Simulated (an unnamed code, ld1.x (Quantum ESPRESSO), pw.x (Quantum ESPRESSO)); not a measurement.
niobium: does the TM potential hold in the solid?

```json
{
  "Element": "niobium (Nb)",
  "Generator": "ld1.x (Quantum ESPRESSO) 7.5",
  "Type": "norm-conserving Troullier–Martins (Kleinman–Bylander form)",
  "Functional": "PBE",
  "Relativity": "scalar-relativistic",
  "Frozen core": "[Kr]",
  "Valence charge": "5",
  "Reference configuration": "4d4 5s0 5p0 (charge +1)",
  "Partial waves": "5p (bound, empty): rc 3.95 bohr; 4d (bound): rc 1.65 bohr; 5s (bound, empty): rc 3.05 bohr",
  "Local potential": "the s channel",
  "Core correction": "a·sin(br)/r model core inside 0.90 bohr"
}
```

Crystal test: diamond Nb in pw.x 7.5, no spin, 8³ k-points, Fermi–Dirac smearing 0.01 Ry, cutoffs 55/220 Ry. The reference is all-electron LAPW (unnamed code) with the same functional, mesh and smearing; V0 and B0 come from Birch–Murnaghan fits to the pressures at five volumes. Errors are pseudo minus all-electron; Δ is the rms difference of the E(V) curves that follow from these fits, minima aligned, over ±6 % about the mean V0. Mesh and smearing are coarse, so the numbers serve the comparison and aren't converged zero-temperature values; the lattice is a test structure that the element need not adopt.

| V (Å³/atom) | P all-electron (GPa) | P pseudo (GPa) |
| --- | --- | --- |
| 24.643 | 3.74 | 7.22 |
| 25.291 | 1.78 | 5.07 |
| 25.940 | 0.06 | 3.19 |
| 26.588 | -1.47 | 1.47 |
| 27.237 | -2.80 | -0.01 |

All-electron: a0 = 5.922 Å (V0 = 25.96 Å³/atom), B0 = 64.5 GPa.

Pseudopotential: mean pressure error (GPa): +3.13; a0 (Å): 6.017; a0 error (%): +1.60; B0 error (%): -8.1; Δ (meV/atom): 17.1. The largest radius (3.95 bohr) exceeds half the bond length (2.42 bohr), so the spheres overlap, which is one possible source of error among others. This is a poor potential for the solid. Atomic configuration tests: 1 of 7 tests not solved or not reliable.

Q: At the middle volume, how do free energy and pressure move when the wave cutoff is lowered (ecutrho kept at four times it)?

A:

| cutoff (Ry) | shift of F (meV/atom) | shift of P (GPa) |
| --- | --- | --- |
| 25 | +1330.8 | -27.72 |
| 33 | +196.9 | -6.04 |
| 44 | +22.6 | -1.32 |

The run at the middle volume (29 k-points, 10 iterations) took about 14 s on one core of a shared host (Neoverse-V1, 32 threads, 247 GiB, load 20).
